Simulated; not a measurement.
The calculation used DFT PBE, scalar-relativistic, plane waves, PAW. Settings: cutoff 420 eV, Γ-centred meshes spaced at most about 0.3 Å⁻¹, and about 0.25 Å⁻¹ or finer for metals (2π included), Gaussian smearing. Spin is collinear in cells that carry moments; the others ran without spin or lost their moments.

These are static total energies at zero pressure.

Compare these two cells of VPdCl₄, each relaxed at this level.

A. (no moments)

```cif
data_structure
_symmetry_space_group_name_H-M 'I-42m'
_symmetry_Int_Tables_number 121
_cell_length_a 5.5877
_cell_length_b 5.5877
_cell_length_c 11.6063
_cell_angle_alpha 90.000
_cell_angle_beta 90.000
_cell_angle_gamma 90.000
_cell_volume 362.38
loop_
_atom_site_label
_atom_site_type_symbol
_atom_site_symmetry_multiplicity
_atom_site_Wyckoff_symbol
_atom_site_fract_x
_atom_site_fract_y
_atom_site_fract_z
_atom_site_occupancy
V1 V 2 a 0.00000 0.00000 0.00000 1
Pd1 Pd 2 b 0.50000 0.50000 0.00000 1
Cl1 Cl 8 i 0.27198 0.27198 0.39468 1
```

B. (parallel moments up to 1.5 μB)

```cif
data_structure
_symmetry_space_group_name_H-M 'P4/mmm'
_symmetry_Int_Tables_number 123
_cell_length_a 5.0165
_cell_length_b 5.0165
_cell_length_c 8.3554
_cell_angle_alpha 90.000
_cell_angle_beta 90.000
_cell_angle_gamma 90.000
_cell_volume 210.26
loop_
_atom_site_label
_atom_site_type_symbol
_atom_site_symmetry_multiplicity
_atom_site_Wyckoff_symbol
_atom_site_fract_x
_atom_site_fract_y
_atom_site_fract_z
_atom_site_occupancy
V1 V 1 c 0.50000 0.50000 0.00000 1
Pd1 Pd 1 a 0.00000 0.00000 0.00000 1
Cl1 Cl 2 h 0.50000 0.50000 0.73498 1
Cl2 Cl 2 f 0.00000 0.50000 0.00000 1
```

Question: Which is lower in energy, and by how much?

Answer: A is lower, by 115 meV/atom. A has space group I-42m (No. 121), 30.2 Å³/atom and no gap on its mesh; B has space group P4/mmm (No. 123), 35.0 Å³/atom and no gap. Counting Cl atoms around Pd and V (those within 1.25 times the shortest such distance or 1.15 times the sum of covalent radii; a plus sign parts nearer from farther groups), A has V 4, Pd 4 and B has V 2+4, Pd 4. Their magnetic states differ too. Both come from invented guesses. The lowest form computed is the arrangement of A with opposed, unequal moments (V +1.2, Pd -0.4 μB) (I-42m), 53 meV/atom below it.

Weakly bound directions are ill-defined at this level, which has no dispersion term (I-42m, P4/mmm), and this can change margins and order among such cells. In I-42m an odd number of electrons in the primitive cell allows no gap without spin; a larger cell or a magnetic state could open one. No Hubbard U is applied to the 3d shell of V. Another magnetic order may lie lower. Cells relaxed within their symmetry can be saddle points. Some types were kept out of the candidates beforehand, so the set may lack a known form.
